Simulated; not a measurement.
# From PBEsol to G0W0: Ga6AsP5 (zincblende [001] superlattice)

Wanted: the gap of Ga6AsP5 (zincblende [001] superlattice) with a many-body correction, and the time that it takes.

Program: an electronic-structure code. Level of theory: PBEsol, then G0W0 on it, plane waves, PAW. Results are calculated unless marked as measured.

### 1. The starting structure

The cell holds 12 atoms: 6 Ga, 1 As and 5 P. Cell: a = 3.874 Å, b = 3.874 Å, c = 16.404 Å, α = 90.0°, β = 90.0°, γ = 90.0°. It derives from GaAs. Regions: GaAs, 2 atoms (1 Ga and 1 As); GaP, 10 atoms (5 Ga and 5 P). The structure's axis is c.

The structure was relaxed with PBEsol. The runs that relaxed it are not among those shown.

The logs state that the PAW files were generated under PBE.

### 2. The PBEsol band structure

Levels along a band path and on the mesh show where this functional puts the band edges.

This step: DFT, PBEsol, plane waves, PAW; PAW set soft_1.

Contents of input.yaml:

```yaml
crystal:
  lattice:
    - [3.8743988236, 0.0, 0.0]
    - [0.0, 3.8743988236, 0.0]
    - [0.0, 0.0, 16.4043047053]
  atoms:
    - { symbol: Ga, position: [0.0, 0.0, 0.0412541376] }
    - { symbol: As, position: [0.5, 0.0, 0.1296876506] }
    - { symbol: Ga, position: [0.5, 0.5, 0.2181211637] }
    - { symbol: P, position: [0.0, 0.5, 0.300410162] }
    - { symbol: Ga, position: [0.0, 0.0, 0.3828148675] }
    - { symbol: P, position: [0.5, 0.0, 0.4651022242] }
    - { symbol: Ga, position: [0.5, 0.5, 0.5473946758] }
    - { symbol: P, position: [0.0, 0.5, 0.6296876506] }
    - { symbol: Ga, position: [0.0, 0.0, 0.7119806254] }
    - { symbol: P, position: [0.5, 0.0, 0.794273077] }
    - { symbol: Ga, position: [0.5, 0.5, 0.8765604337] }
    - { symbol: P, position: [0.0, 0.5, 0.9589651392] }
kpoints:
  mp_grid: { grid: [6, 6, 2] }
  band_path:
    path:
      - [[0.0, 0.0, 0.0], [0.0, 0.5, 0.0], [0.5, 0.5, 0.0], [0.0, 0.0, 0.0], [0.0, 0.0, 0.5], [0.0, 0.5, 0.5], [0.5, 0.5, 0.5], [0.0, 0.0, 0.5]]
      - [[0.0, 0.5, 0.0], [0.0, 0.5, 0.5]]
      - [[0.5, 0.5, 0.0], [0.5, 0.5, 0.5]]
    npoints: 10
hamiltonian:
  xc: pbesol
  pseudopotentials: { kind: paw, paw: { folder: soft_1 }, xc_functional: pbe }
scf:
  occupations: { method: fermi_dirac, width: 0.02 }
  n_extra_bands: 8
output:
  eigenvalues: true
  write_density: true
  write_potential: true
  elf: true
  volumetric_format: npy
```

Run with:

```console
> dft run input.yaml --threads 2 --pin off --max-ram 73728MiB --backend cuda --events-out ev --progress --plain --runs-dir out --devices 1 --max-vram 13GiB
```

Numbers of over 12 decimals in the logs are rounded to 6 here.

What it wrote:

```text
scf.n_extra_bands = 8 over 59 filled bands (N_el = 118.0): the run solves 67 bands
GPUs: using 1 of 1 available (devices: 1).
Engine: dft, x86_64-unknown-linux-gnu
Pseudopotentials: kind: paw
Pseudopotential: Ga, paw, valence charge 13, recommended cutoff 420 eV (normal), soft_1/Ga.paw
Pseudopotential: As, paw, valence charge 15, recommended cutoff 420 eV (normal), soft_1/As.paw
Pseudopotential: P, paw, valence charge 5, recommended cutoff 420 eV (normal), soft_1/P.paw
Functional definition: PBEsol
  exchange = pbesol_x
  correlation = pbesol_c
device memory: the entry about to start is reckoned to put 3.8 GiB on a device that reports 62.0 GiB free (of which the cap on the GPU budget leaves the run 13.0 GiB)
GPU FFT provider: cuFFT
GPU libraries: cuBLAS 13.8.2, cuFFT 12.4.0, cuSOLVER 12.3.4
Crystal: 12 atoms, lattice volume = 246.244 Å³
Basis set: ecut = 420 eV, 4847 PW (Γ)
Bands: 67, of which v1, the nominal top of the filled ones, is band 59 counted from 1 (58 counted from 0)
Symmetry: 8 space group operations
Space group: P-4m2 (ITA 115), of the structure as read, at distance tolerance 6.3e-5 Å
k-points: 20 of 72
Non-local potential: Ga, projectors of the file, l = 0: 2, l = 1: 2, l = 2: 3, l = 3: 1
Non-local potential: As, projectors of the file, l = 0: 2, l = 1: 2, l = 2: 3, l = 3: 1
Non-local potential: P, projectors of the file, l = 0: 2, l = 1: 2, l = 2: 1
PAW form: soft (Blöchl's): semilocal exchange-correlation on the pseudo side does not see the compensation charge
PAW frozen core: Ga, regenerated for the run's functional, and the local potential with it (the file was generated under x = pbe(κ = 0.804, μ = 0.219515), c = pbe(β = 0.066725))
PAW frozen core: As, regenerated for the run's functional, and the local potential with it (the file was generated under x = pbe(κ = 0.804, μ = 0.219515), c = pbe(β = 0.066725))
PAW frozen core: P, regenerated for the run's functional, and the local potential with it (the file was generated under x = pbe(κ = 0.804, μ = 0.219515), c = pbe(β = 0.066725))
PAW one-centre angular grid: Ga, 590 points (default); XC on 64 Gauss nodes
PAW one-centre angular grid: As, 590 points (default); XC on 64 Gauss nodes
PAW one-centre angular grid: P, 110 points (default); XC on 64 Gauss nodes
Initial density: superposition of atomic densities (chi_scale 0.1, normalization cell, long waves kept (reshape's long-wave potential 0.44 eV rms))
Initial wavefunctions: pseudopotential atomic-orbital guess
GPU buffer pool allocated for 87480 grid points (all kernels)
GPU transforms: local potential and band sums: pruned to the plane-wave sphere, on 25×25×120
Functional: x = pbesol(κ = 0.804, μ = 0.123457), c = pbesol(β = 0.046)
SCF iter   1: F=—  HF=-30978.210757 eV  |F-HF|=—  |Δ(HF+E_count)|=         —  Δρ=4.53e-2  dr2=5.04e0  ethr=3.10e-3  ⟨swp⟩=8.0  Hψ=5571  notcnv=0
preconditioner: auto → Resta (q_TF=auto, 2.413 Å⁻¹)  ε∞=4.5  [insulator: Δε(μ)=0.932 eV  Ē_g=13.213 eV  σ=0.020 eV  W_gap=1.00  n_scr=60 (ndim 8)  ℏωp=24.6 eV  f_vac=0.000  D(μ)=0.00/eV (n_scr^D=0)  ε∞_Penn≈4.5]
SCF iter   2: F=—  HF=-30977.331200 eV  |F-HF|=—  |Δ(HF+E_count)|=   8.80e-1  Δρ=2.57e-2  dr2=1.14e0  ethr=3.10e-3  ⟨swp⟩=2.9  Hψ=1834  notcnv=0  defer=50
SCF iter   3: F=—  HF=-30977.116376 eV  |F-HF|=—  |Δ(HF+E_count)|=   2.15e-1  Δρ=5.11e-3  dr2=1.23e-1  ethr=9.66e-4  ⟨swp⟩=3.0  Hψ=2753  notcnv=0  defer=52
SCF iter   4: F=—  HF=-30977.090398 eV  |F-HF|=—  |Δ(HF+E_count)|=   2.60e-2  Δρ=1.92e-3  dr2=1.41e-2  ethr=1.05e-4  ⟨swp⟩=3.8  Hψ=2800  notcnv=0  defer=54
SCF iter   5: F=—  HF=-30977.088035 eV  |F-HF|=—  |Δ(HF+E_count)|=   2.36e-3  Δρ=1.15e-3  dr2=2.81e-3  ethr=1.20e-5  ⟨swp⟩=2.0  Hψ=2562  notcnv=0  defer=54
SCF iter   6: F=—  HF=-30977.089552 eV  |F-HF|=—  |Δ(HF+E_count)|=   1.52e-3  Δρ=3.05e-4  dr2=4.36e-4  ethr=2.38e-6  ⟨swp⟩=2.0  Hψ=2572  notcnv=0  defer=54
SCF iter   7: F=—  HF=-30977.089653 eV  |F-HF|=—  |Δ(HF+E_count)|=   1.01e-4  Δρ=6.58e-5  dr2=8.47e-6  ethr=3.69e-7  ⟨swp⟩=2.0  Hψ=2481  notcnv=0  defer=54
SCF iter   8: F=—  HF=-30977.089913 eV  |F-HF|=—  |Δ(HF+E_count)|=   2.61e-4  Δρ=2.99e-5  dr2=1.49e-6  ethr=7.17e-9  ⟨swp⟩=2.4  Hψ=2506  notcnv=0  defer=54
SCF iter   9: F=—  HF=-30977.089917 eV  |F-HF|=—  |Δ(HF+E_count)|=   3.51e-6  Δρ=1.06e-5  dr2=2.35e-7  ethr=1.26e-9  ⟨swp⟩=2.0  Hψ=2466  notcnv=0  defer=54
SCF iter  10: F=-30977.089917 eV  HF=-30977.089917 eV  |F-HF|=3.16e-8  |Δ(HF+E_count)|=   2.72e-7  Δρ=3.23e-6  dr2=2.75e-8  ethr=8.47e-11  ⟨swp⟩=12.1  Hψ=5195  notcnv=0
SCF 1 converged in 10 iterations: F = -30977.089917 eV  dr2 = 2.75e-8
  greatest PAW one-centre occupation: 0.999 electrons in one spin orbital (limit 2), on the As atom at site 1 (counted from 0), in its partial waves of l = 2
device memory: the entry about to start is reckoned to put 3.3 GiB on a device that reports 71.2 GiB free (of which the cap on the GPU budget leaves the run 13.0 GiB)
NSCF: frozen V_eff on 93 k-points
SCF converged after 10 iterations
Free energy (F): -30977.089917 eV
Harris-Foulkes:  -30977.089917 eV  (|F-HF|=3.16e-8)
Internal energy: -30977.089917 eV  (E = F + TS)
E sigma→0 (E₀):  -30977.089917 eV
Fermi energy:    7.903444 eV
--- Per-component energies (eV) ---
  E_band       = -622.032158
  E_kinetic    = 1113.931314
  E_local      = -13019.348536  (includes V_loc(G=0)·N_el)
  E_nonlocal   = -779.988493
  E_hartree    = 7689.186374
  E_xc         = -808.709175
  E_vxc        = -716.693110  (∫ρ·V_xc dr)
  E_paw        = -16401.830954  (= ΣΔE_a)
  E_vpaw       = -2598.306297  (= ΣTr[D̂ρ^β])
  E_aug_tail   = -0.001381  (compensation charges beyond the density's cutoff)
  E_ewald      = -8776.703853
  E_core_change = 6.374786  (= ΣΔE_core)
  E_smearing   = -0.000000  (= −TS)
  E_closure    = 0.000000  (closes the sum)
  Σ components = -30977.089917   (vs F -30977.089917, Δ=0.00e0)
--- Band table (eV; the first three rows and the last of 20) ---
  k-point 0: bands = [... 55 lower, 6.2686, 7.1988, 7.2273, 7.2273, 8.6222, 8.7158, 8.7166, 8.8086, ... 4 higher]
  k-point 1: bands = [... 55 lower, 6.7716, 6.7716, 6.9868, 6.9868, 8.5864, 8.5889, 9.1168, 9.1317, ... 4 higher]
  k-point 2: bands = [... 55 lower, 6.3263, 6.3915, 6.5099, 7.1228, 8.9321, 9.3463, 9.4650, 9.7040, ... 4 higher]
  k-point 19: bands = [... 55 lower, 4.2485, 4.2485, 4.2516, 4.3552, 9.0685, 9.2171, 9.2371, 9.3736, ... 4 higher]
```

It took 16 s on 1 × NVIDIA H100 80GB HBM3 (shared by 6 runs) with 2 threads of AMD EPYC 7R13 (Zen 3), shared host; peak memory 1.1 GiB; 6.5 s of CPU time.

The column dr2 measures how far the density is from self-consistency, as an energy; F and HF (Harris–Foulkes) agree once it is small.

This step gave:

| Property | Result |
| --- | --- |
| filled bands | 59 |
| gap | 1.358 eV |
| valence top at | Γ |
| conduction bottom at | M |
| least direct gap | 1.395 eV |

Over mesh and path the gap is 1.358 eV, from k = Γ to k = (0.500, 0.500, 0.000). The least direct gap found is 1.395 eV, at k = Γ.

The electronic bands at the labelled points (eV, zero at the top of the highest nominally filled band):

```tsv
point	band 56	band 57	band 58	band 59	band 60	band 61	band 62	band 63
Γ	-0.96	-0.03	0.00	0.00	1.39	1.49	1.49	1.58
halfway	-0.86	-0.85	-0.81	-0.25	1.92	2.00	2.04	2.36
X	-1.31	-1.31	-1.30	-0.70	2.00	2.00	2.02	2.06
halfway	-2.05	-2.00	-2.00	-1.98	2.43	2.51	2.56	2.60
M	-2.79	-2.74	-2.74	-2.70	1.36	1.54	1.67	1.67
halfway	-1.74	-1.72	-1.20	-1.17	2.02	3.08	3.16	3.42
Γ	-0.96	-0.03	0.00	0.00	1.39	1.49	1.49	1.58
halfway	-0.69	-0.34	-0.09	-0.09	1.37	1.41	1.69	1.78
Z	-0.46	-0.46	-0.24	-0.24	1.36	1.36	1.89	1.90
halfway	-0.91	-0.88	-0.60	-0.34	2.03	2.07	2.20	2.25
R	-1.28	-1.17	-1.15	-0.70	1.43	1.46	2.70	2.73
halfway	-2.27	-2.15	-2.00	-2.00	2.17	2.25	2.30	2.37
A	-2.98	-2.98	-2.98	-2.87	1.84	1.99	2.01	2.15
halfway	-1.52	-1.51	-1.27	-1.22	2.60	2.60	2.95	3.03
Z	-0.46	-0.46	-0.24	-0.24	1.36	1.36	1.89	1.90
jump to X	-1.31	-1.31	-1.30	-0.70	2.00	2.00	2.02	2.06
halfway	-1.32	-1.31	-1.28	-0.70	1.61	1.63	2.42	2.47
R	-1.28	-1.17	-1.15	-0.70	1.43	1.46	2.70	2.73
jump to M	-2.79	-2.74	-2.74	-2.70	1.36	1.54	1.67	1.67
halfway	-2.85	-2.82	-2.82	-2.76	1.50	1.67	1.81	1.81
A	-2.98	-2.98	-2.98	-2.87	1.84	1.99	2.01	2.15
```

ELF in the ca plane at fractional y = 0.000, with atoms of Ga and As and P within 0.2 Å of it. It is the smooth field of the valence electrons, not physical close to the nuclei.

Ten even steps from '0' (0.01) to '9' (0.89), each cell a mean:
```
10013421000012210013321000012200023310000122
22236764200001222236764100012222247752000012
23478766520000123479986410001223699876300001
13676335651000013798447741000025897367520000
03664014652000003783006851000025870038730000
13675115652000013796117751000025883048630000
23588656641000123699877630000124899777410001
22357865410001222358975310001222479864100012
21124542100002221024542000012210135531000022
10012310000012210112210000012200022200000122
```
Columns run along c (16.4 Å), rows up along a (3.9 Å). Atoms in or near the plane, at fractional coordinates: Ga at (0.04, 0.00), As at (0.13, 0.50), Ga at (0.38, 0.00), P at (0.47, 0.50), Ga at (0.71, 0.00), P at (0.79, 0.50).

Valence density in the ca plane at fractional y = 0.000, with atoms of Ga and As and P within 0.2 Å of it. It is the smooth field of the valence electrons, not physical close to the nuclei.

Ten steps, logarithmic in the rise over the least value, from '0' (0 e/Å³) to '9' (35 e/Å³), each cell a mean:
```
38841000000000137841000000000268621000000001
13321110000000013321100000000123211100000000
01112221000000001112211000000001122110000000
00113663100000000122221100000000122121000000
00125995100000000121012100000000121011100000
00124884100000000122112100000000121121100000
00112332100000000112221000000001122211000000
11111111000000011211110000000011111110000000
25531100000000125531100000000146421000000001
49951000000000149951000000000279831000000001
```
Columns run along c (16.4 Å), rows up along a (3.9 Å). Atoms in or near the plane, at fractional coordinates: Ga at (0.04, 0.00), As at (0.13, 0.50), Ga at (0.38, 0.00), P at (0.47, 0.50), Ga at (0.71, 0.00), P at (0.79, 0.50).

(Part 1 of 2 ends here.)

[Paths, hosts, dates, memory and timing lines, banners, echoed tables and standing remarks are left out of the program output.]

[Logs are printed without paths, hosts, clocks, repeated set-up lines and the standing remarks that a program may print on its own settings, such as how far it seeks lower states.]

[Runs of the session that timed out or met a known fault of the program may be left out.]

[Cells called generated may have been cut or substituted from an entry of the Crystallography Open Database or the Materials Project.]

[Hosts, paths, dates, database ids (printed as entryN), source tags and the programs' standing remarks are cut or masked in the printed files.]

[Where an RPA ε∞ is given, it is that of the G0W0 mesh and is not shown converged in it. Names of k-points follow the symmetry that the program found, which can be lower than the space group named. Band edges on a path are those of the sampled points; other points can move an edge, and change direct to indirect where valleys lie close.]

[Hybrid gaps are those of their k-mesh and are not shown converged in it.]
